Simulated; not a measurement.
## Relaxing HfS₃

Level of theory: DFT r2SCAN, scalar-relativistic, plane waves, PAW. Cutoff 500 eV, Γ-centred k mesh, Gaussian smearing, no spin polarisation in the final step.

The start puts HfS₃ on the Ni3Sn (D0_19) structure type (P6_3/mmc, No. 194), with Hf in place of Sn, S in place of Ni, at a guessed volume.

```yaml
crystal:
  lattice:
    - [6.24518, 0.00000, 0.00000]
    - [-3.12259, 5.40849, 0.00000]
    - [0.00000, 0.00000, 5.01272]
  atoms:
    - { symbol: Hf, position: [0.33333, 0.66667, 0.25000] }
    - { symbol: Hf, position: [0.66667, 0.33333, 0.75000] }
    - { symbol: S, position: [0.83300, 0.66600, 0.25000] }
    - { symbol: S, position: [0.16700, 0.83300, 0.75000] }
    - { symbol: S, position: [0.33400, 0.16700, 0.25000] }
    - { symbol: S, position: [0.16700, 0.33400, 0.75000] }
    - { symbol: S, position: [0.83300, 0.16700, 0.25000] }
    - { symbol: S, position: [0.66600, 0.83300, 0.75000] }
```

Cell and atoms relax at zero pressure; the relaxation can't lower the symmetry of the start. After a coarse first stage the cell is made exact in the group found at 0.06 Å.

Energies over the elements count from the elements' standard structures at the same level, with no empirical corrections.

(1) Describe the relaxed structure.

(2) What are its volume, energy, density and gap?

## Answers

(1) It keeps P6_3/mmc (No. 194). The result still has the Ni3Sn (D0_19) structure. Conventional cell: a = 5.731 Å, c = 4.773 Å. Hf is coordinated by 12 S at 2.82–2.87 Å; around S lie 2 S at 2.61 Å, 4 Hf at 2.82–2.87 Å and 6 S at 2.99–3.12 Å.

```xyz
8
Lattice="5.7308 0.0000 0.0000 -2.8654 4.9630 0.0000 0.0000 0.0000 4.7733" Properties=species:S:1:pos:R:3 pbc="T T T"
Hf    0.0000    3.3087    1.1933
Hf    2.8654    1.6543    3.5800
S     2.8654    3.1626    1.1933
S    -1.3062    4.0628    3.5800
S     1.5592    0.9002    1.1933
S     0.0000    1.8004    3.5800
S     4.1716    0.9002    1.1933
S     1.3062    4.0628    3.5800
```

(2) The volume per atom is 16.97 Å³ and the density is 6.72 g/cm³. The energy over the elements is -0.35 eV/atom and the gap on the 12×12×8 mesh is 0 eV (a metal).

The final run used a 12×12×8 mesh on its 8-atom cell and 0.10 eV smearing. For metals, differences of a few meV/atom aren't resolved. Spin–orbit coupling is left out. A structure relaxed within its symmetry needn't be a true minimum.

Cost: 4 runs of about 11 core-minutes in all, on Arm Neoverse V2 (shared hosts).